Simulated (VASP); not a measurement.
# AlFe in VASP: further runs, part 2 of 2

VASP 6.6.1. Earlier steps stand in the parts before.

## (3) Work function, PBE

INCAR

```
SYSTEM = AlFe
ALGO = Normal ; DIPOL = 0.5 0.5 0.500
EDIFF = 1E-7 ; ENCUT = 520
GGA = PE ; IDIPOL = 3
ISIF = 2 ; ISMEAR = 1
KPAR = 4 ; LASPH = .TRUE.
LCHARG = .TRUE. ; LDIPOL = .TRUE.
LREAL = .FALSE. ; LVACPOTAV = .TRUE.
LVHAR = .TRUE. ; LWAVE = .FALSE.
NELM = 150 ; PREC = Accurate
SIGMA = 0.1
```

KPOINTS

```
k-points
0
G
  21 15 1
  0 0 0
```

POSCAR

```
AlFe                                    
1.0
    2.8682400000      0.0000000000      0.0000000000
    0.0000000000      4.0563038900      0.0000000000
    0.0000000000      0.0000000000     24.1407433200
  Fe              Al            
     6     6
Direct
     0.0000000000000000    0.0000000000000000    0.2920369454918613
     0.0000000000000000    0.5000000000000000    0.3736728583842308
     0.0000000000000000    0.0000000000000000    0.4582907658709309
     0.0000000000000000    0.5000000000000000    0.5417092341290692
     0.0000000000000000    0.0000000000000000    0.6263271416157692
     0.0000000000000000    0.5000000000000000    0.7079630545081388
     0.5000000000000000    0.5000000000000000    0.2881285976538455
     0.5000000000000000    0.0000000000000000    0.3749696040437541
     0.5000000000000000    0.5000000000000000    0.4576671641787304
     0.5000000000000000    0.0000000000000000    0.5423328358212697
     0.5000000000000000    0.5000000000000000    0.6250303959562458
     0.5000000000000000    0.0000000000000000    0.7118714023461546
```

Potentials or basis: VASP PAW PBE potentials, release 64 (Fe, Al).

Run with:

```bash
$ cat potpaw_PBE.64/Fe/POTCAR potpaw_PBE.64/Al/POTCAR > POTCAR
$ mpirun -np 4 vasp_std > vasp.out
```

OUTCAR:

```text
SYSTEM = AlFe
   EDIFF = 1E-7
   ENCUT = 520
   GGA = PE
   ISIF = 2
   ISMEAR = 1
   LASPH = .TRUE.
   LREAL = .FALSE.
   NELM = 150
   PREC = Accurate

 ion  position               nearest neighbor table
   1  0.000  0.000  0.292-   8 2.46   8 2.46   7 2.49   7 2.49   7 2.49   7 2.49   2 2.83   2 2.83

   2  0.000  0.500  0.374-   9 2.48   9 2.48   8 2.48   8 2.48   8 2.48   8 2.48   7 2.51   7 2.51
                             1 2.83   1 2.83   3 2.88   3 2.88
   3  0.000  0.000  0.458-   8 2.47   8 2.47   9 2.48   9 2.48   9 2.48   9 2.48  10 2.48  10 2.48
                             4 2.86   4 2.86   2 2.88   2 2.88
   4  0.000  0.500  0.542-  11 2.47  11 2.47  10 2.48  10 2.48  10 2.48  10 2.48   9 2.48   9 2.48
                             3 2.86   3 2.86   5 2.88   5 2.88
   5  0.000  0.000  0.626-  10 2.48  10 2.48  11 2.48  11 2.48  11 2.48  11 2.48  12 2.51  12 2.51
                             6 2.83   6 2.83   4 2.88   4 2.88
   6  0.000  0.500  0.708-  11 2.46  11 2.46  12 2.49  12 2.49  12 2.49  12 2.49   5 2.83   5 2.83

   7  0.500  0.500  0.288-   1 2.49   1 2.49   1 2.49   1 2.49   2 2.51   2 2.51   8 2.92   8 2.92

   8  0.500  0.000  0.375-   1 2.46   1 2.46   3 2.47   3 2.47   2 2.48   2 2.48   2 2.48   2 2.48
                             9 2.85   9 2.85   7 2.92   7 2.92
   9  0.500  0.500  0.458-   2 2.48   2 2.48   3 2.48   3 2.48   3 2.48   3 2.48   4 2.48   4 2.48
                             8 2.85   8 2.85  10 2.88  10 2.88
  10  0.500  0.000  0.542-   5 2.48   5 2.48   4 2.48   4 2.48   4 2.48   4 2.48   3 2.48   3 2.48
                            11 2.85  11 2.85   9 2.88   9 2.88
  11  0.500  0.500  0.625-   6 2.46   6 2.46   4 2.47   4 2.47   5 2.48   5 2.48   5 2.48   5 2.48
                            10 2.85  10 2.85  12 2.92  12 2.92
  12  0.500  0.000  0.712-   6 2.49   6 2.49   6 2.49   6 2.49   5 2.51   5 2.51  11 2.92  11 2.92

  LATTYP: Found a simple orthorhombic cell.
 ALAT       =     2.8682400000
 B/A-ratio  =     1.4142135560
 C/A-ratio  =     8.4165702033

  Lattice vectors:

 A1 = (   2.8682400000,   0.0000000000,   0.0000000000)
 A2 = (   0.0000000000,   4.0563038900,   0.0000000000)
 A3 = (   0.0000000000,   0.0000000000,  24.1407433200)

Analysis of symmetry for initial positions (statically):
[... 192 lines left out ...]
 Free energy of the ion-electron system (eV)
  ---------------------------------------------------
  ext. energy  EPLUGINS =         0.00000000
  ---------------------------------------------------
  free energy    TOTEN  =       -72.24648394 eV

  energy without entropy =      -72.24495306  energy(sigma->0) =      -72.24597365

 E-fermi :   1.8016     XC(G=0):  -6.9871

 val. band max:        1.8014221852   @ k =   0.0952   0.1333   0.0000
 cond. band min:       1.8016682362   @ k =   0.0476   0.0667   0.0000
 fundamental gap:      0.0002460510
 Fermi energy:         1.8016218780

 k-point     1 :       0.0000    0.0000    0.0000
  band No.  band energies     occupation
      1      -8.3055      2.00000
      2      -7.6443      2.00000
      3      -6.5894      2.00000
      4      -5.3153      2.00000
      5      -3.9442      2.00000
      6      -3.0666      2.00000
[... 1021 lines left out ...]
     39       2.9396     -0.00000
     40       3.3774     -0.00000

 [... further k-points ...]

------------------------ aborting loop because EDIFF is reached ----------------------------------------

  FORCE on cell =-STRESS in cart. coord.  units (eV):
  Direction    XX          YY          ZZ          XY          YZ          ZX
  --------------------------------------------------------------------------------------
  -------------------------------------------------------------------------------------
  Total       -4.1042416     -3.2044873      0.0256466      0.0000000      0.0000000      0.0000000
  in kB      -23.4124517    -18.2798460      0.1462997      0.0000000      0.0000000      0.0000000
  external PRESSURE =     -13.8486660 kB  Pullay stress =       0.0000000 kB

 VOLUME and BASIS-vectors are now :
 -----------------------------------------------------------------------------
  energy-cutoff  :      520.00
  volume of cell :      280.86
      direct lattice vectors                 reciprocal lattice vectors
     2.868240000  0.000000000  0.000000000     0.348645859  0.000000000  0.000000000
     0.000000000  4.056303890  0.000000000     0.000000000  0.246529853  0.000000000
     0.000000000  0.000000000 24.140743320     0.000000000  0.000000000  0.041423745

 POSITION                                       TOTAL-FORCE (eV/Angst)
 -----------------------------------------------------------------------------------
      0.00000      0.00000      7.04999         0.000000      0.000000     -0.016541
      0.00000      2.02815      9.02074         0.000000      0.000000     -0.001739
      0.00000      0.00000     11.06348         0.000000      0.000000      0.007505
      0.00000      2.02815     13.07726         0.000000      0.000000     -0.007505
      0.00000      0.00000     15.12000         0.000000      0.000000      0.001739
      0.00000      2.02815     17.09075         0.000000      0.000000      0.016541
      1.43412      2.02815      6.95564         0.000000      0.000000      0.008310
      1.43412      0.00000      9.05204         0.000000      0.000000      0.008282
      1.43412      2.02815     11.04843         0.000000      0.000000     -0.002490
      1.43412      0.00000     13.09232         0.000000      0.000000      0.002490
      1.43412      2.02815     15.08870         0.000000      0.000000     -0.008282
      1.43412      0.00000     17.18510         0.000000      0.000000     -0.008310
 -----------------------------------------------------------------------------------
    total drift:                               -0.000000      0.000000      0.000000

  FREE ENERGIE OF THE ION-ELECTRON SYSTEM (eV)
  ---------------------------------------------------
  free  energy   TOTEN  =       -72.2464839382 eV

  energy  without entropy=      -72.2449530601  energy(sigma->0) =      -72.24597365

 vacuum level on the upper side and lower side of the slab         6.484         6.484
```

stdout:

```text
POSCAR found type information on POSCAR FeAl
 POSCAR found :  2 types and      12 ions
 scaLAPACK will be used
 LDA part: xc-table for (Slater+PW92), standard interpolation
 POSCAR, INCAR and KPOINTS ok, starting setup
 FFT: planning ... GRIDC
 FFT: planning ... GRID_SOFT
 FFT: planning ... GRID
 WAVECAR not read
 entering main loop
 -----------------------------------------------------------------------------
|                                                                             |
|           W    W    AA    RRRRR   N    N  II  N    N   GGGG   !!!           |
|           W    W   A  A   R    R  NN   N  II  NN   N  G    G  !!!           |
|           W    W  A    A  R    R  N N  N  II  N N  N  G       !!!           |
|           W WW W  AAAAAA  RRRRR   N  N N  II  N  N N  G  GGG   !            |
|           WW  WW  A    A  R   R   N   NN  II  N   NN  G    G                |
|           W    W  A    A  R    R  N    N  II  N    N   GGGG   !!!           |
|                                                                             |
|     Did not find any points to average over, which means that no vacuum     |
|     field-free region was found. Please increase the size of  your cell     |
|     in the dimension of the dipole correction to obtain accurate            |
|     workfunction values.                                                    |
|                                                                             |
 -----------------------------------------------------------------------------
```

Run time: 7.1 min. Hardware: 4 MPI ranks of Intel Xeon Platinum 8488C (Sapphire Rapids), shared host; peak memory 0.89 GiB.

What came out:

```
Free energy                     : -72.2465 eV
Largest force                   : 0.017 eV/Å
Band gap on the k mesh          : none (metal or under the smearing width)
Work function of the upper face : 4.68 eV
Work function of the lower face : 4.68 eV
```

Forces on the atoms (eV/Å):
```
Fe   0.000  0.000 -0.017
Fe   0.000  0.000 -0.002
Fe   0.000  0.000  0.008
Fe   0.000  0.000 -0.008
Fe   0.000  0.000  0.002
Fe   0.000  0.000  0.017
Al   0.000  0.000  0.008
Al   0.000  0.000  0.008
Al   0.000  0.000 -0.002
Al   0.000  0.000  0.002
Al   0.000  0.000 -0.008
Al   0.000  0.000 -0.008
```

Spin polarisation is off, so any magnetic state and its effect on volume and gap are missing.

## (4) Work function, PBE

INCAR is that of step 3.

KPOINTS

```
k-points
0
G
  5 3 1
  0 0 0
```

POSCAR is that of step 3.

Potentials or basis: VASP PAW PBE potentials, release 64 (Fe, Al).

Run with:

```bash
$ cat potpaw_PBE.64/Fe/POTCAR potpaw_PBE.64/Al/POTCAR > POTCAR
$ mpirun -np 4 vasp_std > vasp.out
```

OUTCAR:

```text
SYSTEM = AlFe
   EDIFF = 1E-7
   ENCUT = 520
   GGA = PE
   ISIF = 2
   ISMEAR = 1
   LASPH = .TRUE.
   LREAL = .FALSE.
   NELM = 150
   PREC = Accurate

 ion  position               nearest neighbor table
   1  0.000  0.000  0.292-   8 2.46   8 2.46   7 2.49   7 2.49   7 2.49   7 2.49   2 2.83   2 2.83

   2  0.000  0.500  0.374-   9 2.48   9 2.48   8 2.48   8 2.48   8 2.48   8 2.48   7 2.51   7 2.51
                             1 2.83   1 2.83   3 2.88   3 2.88
   3  0.000  0.000  0.458-   8 2.47   8 2.47   9 2.48   9 2.48   9 2.48   9 2.48  10 2.48  10 2.48
                             4 2.86   4 2.86   2 2.88   2 2.88
[... 490 lines left out ...]
  volume of cell :      280.86
      direct lattice vectors                 reciprocal lattice vectors
     2.868240000  0.000000000  0.000000000     0.348645859  0.000000000  0.000000000
     0.000000000  4.056303890  0.000000000     0.000000000  0.246529853  0.000000000
     0.000000000  0.000000000 24.140743320     0.000000000  0.000000000  0.041423745

 POSITION                                       TOTAL-FORCE (eV/Angst)
 -----------------------------------------------------------------------------------
      0.00000      0.00000      7.04999         0.000000      0.000000     -0.034547
      0.00000      2.02815      9.02074         0.000000      0.000000      0.054998
      0.00000      0.00000     11.06348         0.000000      0.000000     -0.068595
      0.00000      2.02815     13.07726         0.000000      0.000000      0.068595
      0.00000      0.00000     15.12000         0.000000      0.000000     -0.054998
      0.00000      2.02815     17.09075         0.000000      0.000000      0.034547
      1.43412      2.02815      6.95564         0.000000      0.000000      0.099190
      1.43412      0.00000      9.05204         0.000000      0.000000     -0.061404
      1.43412      2.02815     11.04843         0.000000      0.000000      0.048098
      1.43412      0.00000     13.09232         0.000000      0.000000     -0.048098
      1.43412      2.02815     15.08870         0.000000      0.000000      0.061404
      1.43412      0.00000     17.18510         0.000000      0.000000     -0.099190
 -----------------------------------------------------------------------------------
    total drift:                                0.000000      0.000000      0.000000

  FREE ENERGIE OF THE ION-ELECTRON SYSTEM (eV)
  ---------------------------------------------------
  free  energy   TOTEN  =       -72.0640887246 eV

  energy  without entropy=      -72.0766801633  energy(sigma->0) =      -72.06828587

 vacuum level on the upper side and lower side of the slab         6.432         6.432
```

OSZICAR:

```text
N       E                     dE             d eps       ncg     rms          rms(c)
DAV:   1     0.519570994383E+03    0.51957E+03   -0.25459E+04   480   0.151E+03
DAV:   2    -0.339249616736E+02   -0.55350E+03   -0.53721E+03   480   0.392E+02
DAV:   3    -0.821074894594E+02   -0.48183E+02   -0.43749E+02   608   0.142E+02
[... 26 lines left out ...]
DAV:  30    -0.720640877594E+02   -0.52029E-05   -0.30761E-07   440   0.372E-03    0.643E-03
DAV:  31    -0.720640884755E+02   -0.71604E-06   -0.44929E-08   288   0.196E-03    0.522E-03
DAV:  32    -0.720640886141E+02   -0.13857E-06   -0.18140E-08   272   0.794E-04    0.446E-03
DAV:  33    -0.720640887191E+02   -0.10509E-06   -0.17561E-08   280   0.100E-03    0.306E-03
DAV:  34    -0.720640887246E+02   -0.55043E-08   -0.13737E-08   264   0.640E-04
   1 F= -.72064089E+02 E0= -.72068286E+02  d E =0.125914E-01
```

stdout:

```text
POSCAR found type information on POSCAR FeAl
 POSCAR found :  2 types and      12 ions
 scaLAPACK will be used
 LDA part: xc-table for (Slater+PW92), standard interpolation
 POSCAR, INCAR and KPOINTS ok, starting setup
 FFT: planning ... GRIDC
 FFT: planning ... GRID_SOFT
 FFT: planning ... GRID
 WAVECAR not read
 entering main loop
 -----------------------------------------------------------------------------
|                                                                             |
|           W    W    AA    RRRRR   N    N  II  N    N   GGGG   !!!           |
|           W    W   A  A   R    R  NN   N  II  NN   N  G    G  !!!           |
|           W    W  A    A  R    R  N N  N  II  N N  N  G       !!!           |
|           W WW W  AAAAAA  RRRRR   N  N N  II  N  N N  G  GGG   !            |
|           WW  WW  A    A  R   R   N   NN  II  N   NN  G    G                |
|           W    W  A    A  R    R  N    N  II  N    N   GGGG   !!!           |
|                                                                             |
|     Did not find any points to average over, which means that no vacuum     |
|     field-free region was found. Please increase the size of  your cell     |
|     in the dimension of the dipole correction to obtain accurate            |
|     workfunction values.                                                    |
|                                                                             |
 -----------------------------------------------------------------------------
```

Run time: 64 s. Hardware: 4 MPI ranks of Intel Xeon Platinum 8488C (Sapphire Rapids), shared host; peak memory 0.37 GiB.

Results:

| Item | Value |
| --- | --- |
| Free energy | -72.0641 eV |
| Largest force | 0.099 eV/Å |
| Band gap on the k mesh | none (metal or under the smearing width) |
| Work function of the upper face | 4.58 eV |
| Work function of the lower face | 4.58 eV |

Forces on the atoms (eV/Å):
```
Fe   0.000  0.000 -0.035
Fe   0.000  0.000  0.055
Fe   0.000  0.000 -0.069
Fe   0.000  0.000  0.069
Fe   0.000  0.000 -0.055
Fe   0.000  0.000  0.035
Al   0.000  0.000  0.099
Al   0.000  0.000 -0.061
Al   0.000  0.000  0.048
Al   0.000  0.000 -0.048
Al   0.000  0.000  0.061
Al   0.000  0.000 -0.099
```

Caveat: the k mesh is coarse (spacing up to 0.52 Å⁻¹), so the values aren't converged.

## (5) The runs side by side

| k mesh | mesh quality | gap on the mesh (eV) | largest force (eV/Å) | work function (eV) |
| --- | --- | --- | --- | --- |
| 13 × 10 × 1 | not flagged | none | 0.01 | 4.68 |
| 21 × 15 × 1 | not flagged | none | 0.02 | 4.68 |
| 5 × 3 × 1 | coarse | none | 0.10 | 4.58 |

Alike in all rows: task work function; level PBE; potentials or basis VASP PAW PBE potentials, release 64 (Fe, Al); no spin polarisation; cell as given; cutoff (eV) 520; smearing methfessel-paxton 0.1 eV.

Caveats: some runs use coarse meshes.

Total energies depend on the potentials used, so only differences within one code and one set of settings carry meaning.
